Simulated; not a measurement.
**Relaxing SbAs in the wurtzite type**

First guess:

```yaml
crystal:
  lattice:
    - [4.39025, 0.00000, 0.00000]
    - [-2.19513, 3.80207, 0.00000]
    - [0.00000, 0.00000, 7.15611]
  atoms:
    - { symbol: As, position: [0.33333, 0.66667, 0.00000] }
    - { symbol: As, position: [0.66667, 0.33333, 0.50000] }
    - { symbol: Sb, position: [0.33333, 0.66667, 0.37600] }
    - { symbol: Sb, position: [0.66667, 0.33333, 0.87600] }
```

Level of theory: DFT, PBE, PAW with the program's default frozen-core files, scalar-relativistic.

Cell and atoms relax within the symmetry of the start on a 9×9×5 k mesh with 0.03 eV Fermi–Dirac smearing.

The start is built from a prototype, known or not as a phase of this compound; the cutoff is 420 eV.

Spin–orbit coupling is left out, though it moves levels of the heavy atoms by tenths of an eV or more.

What is the pressure of the first guess?

9.06 GPa.

What does it relax to?

a = 4.937 Å, b = 4.937 Å, c = 6.220 Å, α = 90.00°, β = 90.00°, γ = 120.00° (conventional cell), 32.82 Å³ per atom:
Space group P6_3mc (No. 186). a = 4.937 Å, b = 4.937 Å, c = 6.220 Å, α = 90.00°, β = 90.00°, γ = 120.00°
| atom | site | symmetry | x | y | z |
| --- | --- | --- | --- | --- | --- |
| As | 2b | 3m. | 0.3333 | 0.6667 | 0.9710 |
| Sb | 2b | 3m. | 0.3333 | 0.6667 | 0.4050 |

How much energy does the relaxation release?

201 meV/atom.

Cost: the run behind this (4 atoms in its input) needed 2.6 min on one thread (processor not recorded). The command was `dft run input.yaml --threads 1 --pin off --max-ram 3072MiB --backend cpu --events-out ev --progress --plain --runs-dir out`. The program was a development build.
